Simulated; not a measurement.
Method: DFT PBE, scalar-relativistic, plane waves, PAW, and for the lanthanide a 4f-in-core norm-conserving potential. Settings: cutoff 630 eV, Γ-centred meshes spaced at most about 0.3 Å⁻¹, and about 0.25 Å⁻¹ or finer for metals (2π included), Gaussian smearing. No spin polarisation.

These are static total energies at zero pressure.

Two relaxed structures of DyGaH4:

1.

```xyz
6
Lattice="3.1565 0.0000 0.0000 0.0000 3.1565 0.0000 0.0000 0.0000 6.5936" Properties=species:S:1:pos:R:3 pbc="T T T"
Dy    1.5783    1.5783    3.2968
Ga    1.5783    1.5783    0.0000
H     0.0000    0.0000    4.3686
H     0.0000    0.0000    2.2250
H     0.0000    0.0000    3.2968
H     0.0000    0.0000    0.0000
```

2.

```xyz
6
Lattice="3.5360 0.0000 0.0000 -1.7680 3.0622 0.0000 0.0000 0.0000 5.7811" Properties=species:S:1:pos:R:3 pbc="T T T"
Dy    0.0000    0.0000    2.8905
Ga    0.0000    0.0000    0.0000
H     0.0000    2.0415    1.7948
H     1.7680    1.0207    1.7948
H     1.7680    1.0207    3.9863
H     0.0000    2.0415    3.9863
```

Question: Which form is favoured at zero pressure, and by what margin per atom?

Answer: Cell 2 is lower, by 286 meV/atom. Cell 1 has space group P4/mmm (No. 123), 10.9 Å³/atom and no gap on its mesh; cell 2 has space group P6/mmm (No. 191), 10.4 Å³/atom and no gap. Counting H atoms around Dy and Ga (those within 1.25 times the shortest such distance or 1.15 times the sum of covalent radii, 1.27 where that leaves under three; a plus sign parts nearer from farther groups; the shortest distance is added where it exceeds 1.18 times the sum of covalent radii), cell 1 has Dy 4+8, Ga 4 from 2.2 Å and cell 2 has Dy 12, Ga 12 from 2.7 Å. The denser one is the lower, and pressure would at first widen the difference. Even the lower one lies +0.03 eV/atom against the reference forms of the elements (uncorrected), a margin that errors in the energy of the gaseous reference can exceed. In cell 1, around Dy lie 4 H at 2.23 Å, 8 H at 2.48 Å, 4 Dy at 3.16 Å and 2 Ga at 3.30 Å; Ga has 4 H at 2.23 Å, 8 H at 3.15 Å, 4 Ga at 3.16 Å and 2 Dy at 3.30 Å; around H on a site of symmetry 4mm lie 1 H at 1.07 Å, 1 H at 2.14 Å, 1 H at 2.23 Å and 4 Dy at 2.48 Å; 2 more sites not described. In cell 2, Dy has 12 H at 2.32 Å and 2 Ga at 2.89 Å; around Ga lie 12 H at 2.72 Å and 2 Dy at 2.89 Å; H has 3 H at 2.04 Å, 1 H at 2.19 Å, 3 Dy at 2.32 Å and 3 Ga at 2.72 Å. Both come from invented guesses.

With hydrogen, zero-point motion can shift such differences by 10 meV/atom or more. Cells relaxed within their symmetry can be saddle points.

The lanthanide is trivalent by construction, without f bands, f moments or other valences.
